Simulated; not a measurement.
**rocksalt-structured GdP**

Method: PBE, scalar-relativistic; collinear spin; PAW, 420 eV, 10×10×10 k-mesh, Gaussian smearing of 0.05 eV; PAW files: the program's generated set soft_2.

```
Gd P
1.0
     0.00000    2.86627    2.86627
     2.86627    0.00000    2.86627
     2.86627    2.86627    0.00000
Gd P
1 1
Direct
  0.50000 0.50000 0.50000
  0.00000 0.00000 0.00000
```

The cell was built from a prototype; rock salt is the usual structure of such lanthanide and actinide compounds.

The geometry is fixed. Moments are started on Gd in several ways. q is the propagation vector of an order in a doubled cell, in units of this cell's reciprocal vectors; doubled cells take an equivalent mesh or are counted from a ferromagnetic run in the same cell, unless said otherwise. Energies count from the first row, the state in which the cell was relaxed.

The starts:
- ferromagnetic
- no spin polarisation
- antiparallel, q = (0, 0, 1/2)
- antiparallel, q = (0, 1/2, 1/2)

**Question.** Which start ends lowest?

**Answer.** Lowest: ferromagnetic.

```csv
start,largest typed moment (μB),ΔE (meV/atom),gap on the mesh (eV),P (GPa),final spin moments (μB)
ferromagnetic,7.63,0.0,metal,0.0,Gd 6.93; P -0.07
no spin polarisation,0.00,3935.0,metal,-1.0,none
"antiparallel, q = (0, 0, 1/2)",7.00,1.9,metal,0.1,"Gd 6.93, -6.93"
"antiparallel, q = (0, 1/2, 1/2)",7.00,1.9,metal,0.0,"Gd 6.92, -6.92"
```

The next distinct energy lies only 1.9 meV/atom above the lowest at one geometry; relaxing each state, or a finer mesh, could change the order.

The program noted a lower state or an instability beside: antiparallel, q = (0, 0, 1/2); antiparallel, q = (0, 1/2, 1/2). The lower rows of the table may be what it saw.

The program marks the state without spin polarisation as possibly unstable.

The row without spin polarisation prices the pairing of the open shell's electrons, not a magnetic ordering energy.

Only orders that fit these small cells were tried, so the real crystal's order may be another.

Hund's first rule gives Gd³⁺ with 7 f electrons 7 unpaired spins, a spin moment of 7 μB; the run has 6.93 μB on Gd (atomic spheres) and 7.11 f electrons on orthogonalised orbitals. The moment is close to the ion's, so in this run the shell is localised and nearly fully polarised.

Without a U the 4f levels of Gd lie too near the Fermi level, so their share of the states there, and what hangs on it, is overstated. No spin–orbit coupling, a notable omission for heavy elements. Site moments are of spin, integrated over atomic spheres.

The state of the open shells isn't shown to be the lowest.

Timing: 6 of the runs behind this (inputs of 2 to 4 atoms) needed 3 to 10 s of wall time each (median 6.1 s), on 2 threads of Intel Xeon Platinum 8488C (Sapphire Rapids). Launch command: `dft run input.yaml --threads 2 --pin off --max-ram 2662MiB --backend cpu --events-out ev --progress --plain --runs-dir out`. The hosts were shared, and the program was a development build.
